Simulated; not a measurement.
TiI3 in the ReO3-type structure

Method: PBE+U (U_eff = 3 eV on Ti 3d), scalar-relativistic; collinear spin; PAW, 420 eV, 4×4×4 k-mesh, Gaussian smearing of 0.05 eV; PAW files: the program's generated set soft_2.

```xyz
4
Lattice="5.7797 0.0000 0.0000 0.0000 5.7797 0.0000 0.0000 0.0000 5.7797" Properties=species:S:1:pos:R:3 pbc="T T T"
Ti    0.0000    0.0000    0.0000
I     2.8899    0.0000    0.0000
I     0.0000    0.0000    2.8899
I     0.0000    2.8899    0.0000
```

This is a trial structure; measured cells of the compound in the Crystallography Open Database are in space groups Pmmn, P63/mcm. The ideal cubic cell shuts out tilts of the octahedra, which such structures often take.

Starting moments: Ti 1.3 μB on each such atom, all parallel.

Two runs on this cell, alike but for how the open shells were started and searched, both converged. The ends of their outputs, energies left out:

Run A:

```
Magnetization: 1.0008 μB (32.0004 up, 30.9996 down)
Absolute magnetization: 1.3133 μB (∫|ρ↑−ρ↓|, with the PAW one-centre terms)
Per-site moments (μB) at R_I (Å): [(1.02011, 1.19207), (-0.03819, 1.19207), (-0.03819, 1.19207), (-0.03819, 1.19207)]
Entropy (-TS):   -0.000705 eV (-0.176 meV/atom)
Fermi energy:    2.967962 eV
--- Stress (GPa, compression-positive) ---
       -0.876587      -0.083997       0.083997
       -0.083997      -0.876587       0.083997
        0.083997       0.083997      -0.876587
  P = ⅓ Tr σ = -0.8766 GPa (-8.766 kbar)
--- Löwdin populations: 4 sites ---
  site symbol       q [e]    m [muB]
     0     Ti     11.0196     1.1727
     1      I     17.2755    -0.0610
     2      I     17.2755    -0.0610
     3      I     17.2755    -0.0610
--- Occupation matrices: 1 shell (run DFT+U table (all-electron-ortho-atomic); ε = 6.91e-4) ---
  Ti0 d_3D up     Tr n = 1.8196  λ = 0.150 0.150 0.263 0.263 0.994  [2× xz 0.29 (T2g 0.88) T2g(0.88) | 2× z2 0.44 (Eg 0.88) Eg(0.88) | xz 0.33 (T2g 1.00) T2g(1.00)]
  Ti0 d_3D dn     Tr n = 0.6610  λ = 0.063 0.095 0.095 0.204 0.204  [xz 0.33 (T2g 1.00) T2g(1.00) | 2× xz 0.33 (T2g 0.99) T2g(0.99) | 2× z2 0.50 (Eg 0.99) Eg(0.99)]
```

Run B:

```
Magnetization: 1.0000 μB (32.0000 up, 31.0000 down)
Absolute magnetization: 2.0169 μB (∫|ρ↑−ρ↓|, with the PAW one-centre terms)
Per-site moments (μB) at R_I (Å): [(1.26899, 1.19207), (-0.11368, 1.19207), (-0.11368, 1.19207), (-0.11368, 1.19207)]
Entropy (-TS):   -0.017118 eV (-4.280 meV/atom)
Fermi energy:    2.992826 eV
--- Stress (GPa, compression-positive) ---
       -0.929677       0.000000       0.000000
        0.000000      -0.929677       0.000000
        0.000000       0.000000      -0.929677
  P = ⅓ Tr σ = -0.9297 GPa (-9.297 kbar)
--- Löwdin populations: 4 sites ---
  site symbol       q [e]    m [muB]
     0     Ti     11.1285     1.5645
     1      I     17.2422    -0.1955
     2      I     17.2422    -0.1955
     3      I     17.2422    -0.1955
--- Occupation matrices: 1 shell (run DFT+U table (all-electron-ortho-atomic); ε = 3.44e-3) ---
  Ti0 d_3D up     Tr n = 2.0682  λ = 0.213 0.213 0.548 0.548 0.548  [2× z2 0.50 (Eg 1.00) Eg(1.00) | 3× xz 0.33 (T2g 1.00) T2g(1.00)]
  Ti0 d_3D dn     Tr n = 0.5286  λ = 0.060 0.060 0.060 0.174 0.174  [3× xz 0.33 (T2g 1.00) T2g(1.00) | 2× z2 0.50 (Eg 1.00) Eg(1.00)]
```

Question: Which run ended in a state above the other, and by how much?

Answer: Run B, by 116 meV/atom. The Hubbard penalty (U/2) Σ λ(1 − λ), summed over the shells' natural occupations, is 2.30 eV in it and 1.81 eV in the other, beside a total difference of 0.47 eV a cell: fractional occupations explain most of it. It is metallic, while the lower state has a gap of 0.09 eV (close to the smearing width). In the program's symmetry labels (of the site's group or the nearest higher one, in the neighbours' frame), the partly filled channel of Ti holds 0.4 in Eg, 1.6 in T2g in the higher state and 0.5 in Eg, 1.3 in T2g in the lower.

Question: How was each started, and what does that suggest?

Answer: The higher one: from atoms, symmetry kept, no search for lower states. The lower one: from atoms, default search. That state was reached by 1 of 3 converged starts: from atoms, default search. Convergence alone doesn't show that the lowest state was found, so several starts are run and the lowest energy is kept. Here keeping the full symmetry without a search trapped the shell.

λ are the eigenvalues of the shell's occupation matrix; the brackets give the leading real orbital and the representation of each set, with weights.

No spin–orbit coupling, a notable omission for heavy elements. The order of the orbitals lowers the symmetry, along an axis that is one of several equivalent ones. Site moments are of spin, integrated over atomic spheres. A gap on the mesh alone may be smaller, or close, between its points. Spin–orbit coupling shifts the heavy anion's p levels by more than this gap and may close it. The k-mesh is coarse, so small energy differences aren't converged.

The pressure of the lower state is -0.9 GPa, since the cell was relaxed in another state.

Run times: 4 of the runs behind this (inputs of 4 atoms) took 6.1 s to 3.3 min of wall time each, on 2 threads of Arm Neoverse V2. Launch command: `dft run input.yaml --threads 2 --pin off --max-ram 2662MiB --backend cpu --events-out ev --progress --plain --runs-dir out`. The hosts were shared, so the times are rough. The program was a development build.
